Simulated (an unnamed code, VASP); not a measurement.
# GeSe2: VASP beside the unnamed code

```
Ge Se
1.0
     3.71351    0.00000    0.00000
     0.00000    3.71351    0.00000
     0.00000    0.00000   29.79461
Ge Se
1 2
Direct
  0.00000 0.00000 0.28529
  0.00000 0.50000 0.23384
  0.50000 0.00000 0.33673
```

Change from the starting cell: species swapped into a sheet of the GeS2 type.

Alike in both runs: functional PBE; k mesh 10 × 10 × 1; occupations gaussian, width 0.02 eV; no spin polarisation.

The unnamed code relaxed the structure, and its values are those at the end. VASP's run is a single point on that final structure, the one shown.

|  | VASP | unnamed code |
| --- | --- | --- |
| version | VASP 6.6.1 | unnamed code |
| potentials or method | VASP PAW PBE potentials, release 64 (Ge_d, Se) | scalar-relativistic, plane waves, PAW |
| plane-wave cutoff (eV) | 520 | 420 |
| valence electrons in the cell | 26 | 46 |

```csv
,VASP,unnamed code,unnamed code less VASP
gap on the k mesh at the Fermi level (eV),0.57,0.57,+0.001
least direct gap on the mesh (eV),0.82,0.82,-0.001
rms of the force components (eV/Å),0.008,0.001,-0.0069
```

With one functional, cell and mesh, what is left measures potentials, basis and numerics. The two sets of potentials don't hold the same shells in valence.

Run times:

|  | VASP | unnamed code |
| --- | --- | --- |
| wall time | not given | 71 s |
| run on | 1 core | 1 thread |
| processor | Intel Xeon Platinum 8375C (Ice Lake) | Arm Neoverse V2 |
| launch command | `mpirun -np 1 vasp_std > vasp.out` | `dft run input.yaml --threads 1 --pin off --max-ram 2048MiB --backend cpu --events-out ev --progress --plain --runs-dir out` |

Each run was timed once on a host shared with other jobs, which can slow it. The unnamed code's time covers its whole relaxation, of 3 steps. The unnamed code was a development build.
